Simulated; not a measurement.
**In3Ga2As5 and its competing phases**

All numbers below come from DFT PBE, scalar-relativistic, plane waves, PAW. Settings: cutoff 420 eV, Γ-centred meshes spaced at most about 0.3 Å⁻¹, and about 0.25 Å⁻¹ or finer for metals (2π included), Gaussian smearing. No spin polarisation.

The zero of energy is the elements' standard structures at the same level; no fitted shifts are applied.

These are static total energies at zero pressure. For metals, differences of a few meV/atom aren't resolved. The reference form of As is held partly by dispersion forces, which this level lacks.

The competitors are the elements and 9 reference phases of this chemical system (from databases or known types, among them Ga3As, GaAs, In2GaAs3, In3As, In3Ga, InAs, InGa, InGa3), relaxed at the same level; other known phases may be missing.

The candidate was reached from: In and Ga ordered on zinc blende sites.

```xyz
10
Lattice="2.1257 1.2273 17.4090 -2.1257 1.2273 17.4090 0.0000 -2.4546 17.4090" Properties=species:S:1:pos:R:3 pbc="T T T"
In    0.0000    0.0000   52.0718
In    0.0000    0.0000   41.9226
In    0.0000    0.0000   20.8844
Ga    0.0000    0.0000   31.2193
Ga    0.0000    0.0000   10.5506
As    0.0000    0.0000   49.3937
As    0.0000    0.0000   28.7233
As    0.0000    0.0000    8.0638
As    0.0000    0.0000   39.2571
As    0.0000    0.0000   18.2193
```

Question: Is it stable, and against what?

Answer: Not stable. Its formation energy is -0.261 eV/atom. The lowest competing mixture at this composition is this:

```json
{"phase": "GaAs", "space group": "F-43m (No. 216)", "source": "COD", "share of atoms": "0.4000", "ΔE_f (eV/atom)": "-0.352"}
{"phase": "InAs", "space group": "F-43m (No. 216)", "source": "COD", "share of atoms": "0.6000", "ΔE_f (eV/atom)": "-0.244"}
```

The mixture lies at -0.287 eV/atom, and the candidate lies 26 meV/atom above it (27 meV/atom from unrounded values). The candidate matches no cell in the subsets of the Crystallography Open Database and the Materials Project at hand. That margin is within the range where metastable phases are often made. Whether it is a true minimum wasn't tested by phonons.
